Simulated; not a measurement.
**Relaxing yttrium (fcc)**

Theory: DFT, LDA (PW92), plane waves (420 eV) with PAW, scalar-relativistic. (PAW data from PBE, frozen cores regenerated.)

k-point mesh 11×11×11, Fermi-Dirac smearing 0.1 eV, no spin polarisation. Cell and atoms relax.

Starting structure:

```yaml
crystal:
  lattice:
    - [0.00000, 2.54612, 2.54612]
    - [2.54612, 0.00000, 2.54612]
    - [2.54612, 2.54612, 0.00000]
  atoms:
    - { symbol: Y, position: [0.00000, 0.00000, 0.00000] }
```

Problem. The pressure at the start is -4.1 GPa. By how much does the volume change?

Solution. From 33.01 to 29.53 Å³ per atom, -10.5 %. The final cell has a = 4.907 Å.

Problem. How much energy does the relaxation gain?

Solution. 48.7 meV per atom.

Run time: the run behind this took 2.2 s (wall time) on 2 threads (processor not recorded). The program was a development build.
